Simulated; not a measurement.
# Structure optimisation: strontium, dhcp

All numbers below come from DFT, LDA (PW92), plane waves (420 eV) with PAW, scalar-relativistic. The PAW files were generated under PBE, with cores re-solved for the functional.

k-point mesh 9×9×3, Fermi-Dirac smearing 0.1 eV, no spin polarisation. Cell and atoms relax.

Starting structure:

```
CELL_PARAMETERS angstrom
4.30253 0.00000 0.00000
-2.15126 3.72610 0.00000
0.00000 0.00000 14.05205
ATOMIC_POSITIONS crystal
Sr 0.00000 0.00000 0.00000
Sr 0.00000 0.00000 0.50000
Sr 0.33333 0.66667 0.25000
Sr 0.66667 0.33333 0.75000
```

**Question.** The pressure at the start is -1.5 GPa. By how much does the volume change?

**Answer.** From 56.32 to 48.91 Å³ per atom, -13.2 %. The final cell has a = 4.103 Å, c = 13.421 Å (c/a = 3.271).

**Question.** How much energy does the relaxation gain?

**Answer.** 39.3 meV per atom.

Cost: the run behind this (4 atoms in its input) took 13 s (wall time) on 2 threads (processor not recorded). The program was a development build.
